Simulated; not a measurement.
Method: DFT PBE, scalar-relativistic, plane waves, PAW. Settings: cutoff 420 eV, Γ-centred meshes spaced at most about 0.3 Å⁻¹ (2π included), Gaussian smearing. No spin polarisation.

Temperature and zero-point effects are left out.

Two relaxed structures of Hf2ZrS6:

A. Space group R-3 (No. 148), trigonal, a = 6.344 Å, c = 20.474 Å. Zr is surrounded by 6 S at 2.57 Å and 6 Hf at 3.66 Å; Hf is surrounded by 6 S at 2.56 Å, 3 Zr at 3.66 Å and 3 Hf at 3.66 Å; S has 2 Hf at 2.56 Å and 1 Zr at 2.57 Å.

B. Space group P-31m (No. 162), trigonal, a = 6.344 Å, c = 6.805 Å. Zr is surrounded by 6 S at 2.57 Å and 6 Hf at 3.66 Å; Hf has 6 S at 2.56 Å, 3 Hf at 3.66 Å and 3 Zr at 3.66 Å; S has 2 Hf at 2.56 Å and 1 Zr at 2.57 Å.

Question: Which placement of the atoms is lower in energy, and by how much?

Answer: They are level within the accuracy (under 1 meV/atom apart). The two share one framework of sites and differ in which element sits where. A has Zr and Hf ordered on cadmium iodide sites, space group R-3 (No. 148), 26.4 Å³/atom and a gap of 1.20 eV on its mesh; B has Zr and Hf ordered on cadmium iodide sites, space group P-31m (No. 162), 26.4 Å³/atom and a gap of 1.20 eV. Counting S atoms around Hf and Zr (those within 1.25 times the shortest such distance or 1.15 times the sum of covalent radii, 1.27 where that leaves under three), A and B both have Hf 6, Zr 6. Both come from invented guesses. Shaken at random and relaxed again, A came back.

Weakly bound directions are ill-defined at this level, which has no dispersion term (R-3, P-31m), and this can change margins and order among such cells. Spin–orbit coupling, which can matter for Hf, is left out. Kohn–Sham gaps at this level usually fall short of measured ones. Cells without such a test can be saddle points.
